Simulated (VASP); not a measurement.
# CdTe: RPA energy, by functional

CdTe, F-43m (no. 216), 2 atoms in the cell.

| Functional | RPA correlation energy, extrapolated (eV) | RPA correlation energy without the interpolated long-wave part (eV) | Correlation energy at the largest cutoff (eV) | Total energy with exact exchange and no correlation (eV) | Total energy in the RPA (eV) | Time (s) |
|---|---|---|---|---|---|---|
| PBE | -22.935 | -22.450 | -21.548 | -7.964 | -30.899 | 52 |
| PBEsol | -22.992 | -22.501 | -21.607 | -7.899 | -30.890 | 46 |
| r2SCAN | -22.082 | -21.620 | -20.735 | -8.240 | -30.321 | 69 |
| HSE06 | -21.432 | -20.993 | -20.102 | -8.352 | -29.784 | 126 |
| PBE0 | -21.032 | -20.607 | -19.714 | -8.345 | -29.377 | 84 |
| HF | -16.978 | -16.671 | -15.828 | -8.782 | -25.761 | 77 |

Limits: The cell's absolute correlation energy isn't converged; only differences at like settings carry meaning.

## Input of the first row

INCAR.step1:
```
ISMEAR = 0 ; SIGMA = 0.05
EDIFF = 1E-8 ; PREC = Accurate
LASPH = T ; LREAL = F
LCHARG = F ; ENCUT = 300
GGA = PE ; LWAVE = T
ALGO = Normal
```

INCAR.step2:
```
ISMEAR = 0 ; SIGMA = 0.05
EDIFF = 1E-8 ; PREC = Accurate
LASPH = T ; LREAL = F
LCHARG = F ; ENCUT = 300
GGA = PE ; ALGO = Eigenval
NELM = 1 ; LWAVE = F
PRECFOCK = Fast ; LHFCALC = T
AEXX = 1.0 ; ALDAC = 0.0
AGGAC = 0.0 ; HFRCUT = -1
```

INCAR.step3:
```
ISMEAR = 0 ; SIGMA = 0.05
EDIFF = 1E-8 ; PREC = Accurate
LASPH = T ; LREAL = F
LCHARG = F ; ENCUT = 300
GGA = PE ; ALGO = Exact
NELM = 1 ; NBANDS = 778
LWAVE = T
```

INCAR.step4:
```
ISMEAR = 0 ; SIGMA = 0.05
EDIFF = 1E-8 ; PREC = Accurate
LASPH = T ; LREAL = F
LCHARG = F ; ENCUT = 300
GGA = PE ; ALGO = ACFDT
NOMEGA = 12 ; NBANDS = 780
LWAVE = F ; PRECFOCK = Fast
ESF_SPLINES = T
```

KPOINTS:
```
k-points
0
Gamma
  2 2 2
```

POSCAR:
```
CdTe
1.0
    0.0000000000      3.2050000000      3.2050000000
    3.2050000000      0.0000000000      3.2050000000
    3.2050000000      3.2050000000      0.0000000000
Te Cd
1 1
Direct
    0.7500000000      0.7500000000      0.7500000000
    0.0000000000      0.0000000000      0.0000000000
```

Commands (each step's output is kept before the next begins):
```
cat potpaw_PBE.64/Te_GW/POTCAR potpaw_PBE.64/Cd_GW/POTCAR > POTCAR
cp INCAR.step1 INCAR
mpirun -np 4 vasp_std > vasp.out
cp INCAR.step2 INCAR
mpirun -np 4 vasp_std > vasp.out
cp INCAR.step3 INCAR
mpirun -np 4 vasp_std > vasp.out
cp INCAR.step4 INCAR
mpirun -np 4 vasp_std > vasp.out
```

Changes of row 3 against the first:
```
(steps 1 and 3)
- GGA = PE
+ METAGGA = R2SCAN
+ LMIXTAU = True
```

VASP 6.6.1 took 52 s on 4 cores (Intel Xeon Platinum 8259CL @ 2.50GHz (Skylake/Cascade Lake)), a shared host.
